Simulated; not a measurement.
Level of theory: DFT PBE, scalar-relativistic, plane waves, PAW. Settings: cutoff 420 eV, Γ-centred meshes spaced at most about 0.3 Å⁻¹, and about 0.25 Å⁻¹ or finer for metals (2π included), Gaussian smearing. No spin polarisation.

All energies are static (0 K, no zero-point motion).

Two forms of MgH2Ir2 were relaxed alike.

1.

```
CELL_PARAMETERS angstrom
2.82724 0.00000 0.00000
-1.41362 2.44847 0.00000
0.00000 0.00000 8.32437
ATOMIC_POSITIONS crystal
Mg 0.00000 0.00000 0.00000
H 0.33333 0.66667 0.23567
H 0.66667 0.33333 0.76433
Ir 0.00000 0.00000 0.33520
Ir 0.00000 0.00000 0.66480
```

2.

```
CELL_PARAMETERS angstrom
-1.89944 1.89944 4.24907
1.89944 -1.89944 4.24907
1.89944 1.89944 -4.24907
ATOMIC_POSITIONS crystal
Mg 0.00000 0.00000 0.00000
H 0.70541 0.70541 0.00000
H 0.29459 0.29459 0.00000
Ir 0.25000 0.75000 0.50000
Ir 0.75000 0.25000 0.50000
```

Question: Which form is favoured at zero pressure, and by what margin per atom?

Answer: Cell 2 is lower, by 273 meV/atom. Cell 1 has space group P-3m1 (No. 164), 11.5 Å³/atom and no gap on its mesh; cell 2 has space group I4/mmm (No. 139), 12.3 Å³/atom and no gap. Counting H atoms around Ir and Mg (those within 1.25 times the shortest such distance or 1.15 times the sum of covalent radii; the shortest distance is added where it is long for a bond), cell 1 has Mg 6 from 2.6 Å, Ir 3 and cell 2 has Mg 2 from 2.5 Å, Ir 4. The lower one is the more open, so pressure narrows the difference. Even the lower one lies +0.09 eV/atom against the reference forms of the elements (uncorrected), a margin that errors in the energy of the gaseous reference can exceed. Both come from invented guesses.

These runs have no spin–orbit coupling, which can matter for Ir. With hydrogen, zero-point motion can shift such differences by 10 meV/atom or more. Cells relaxed within their symmetry can be saddle points.
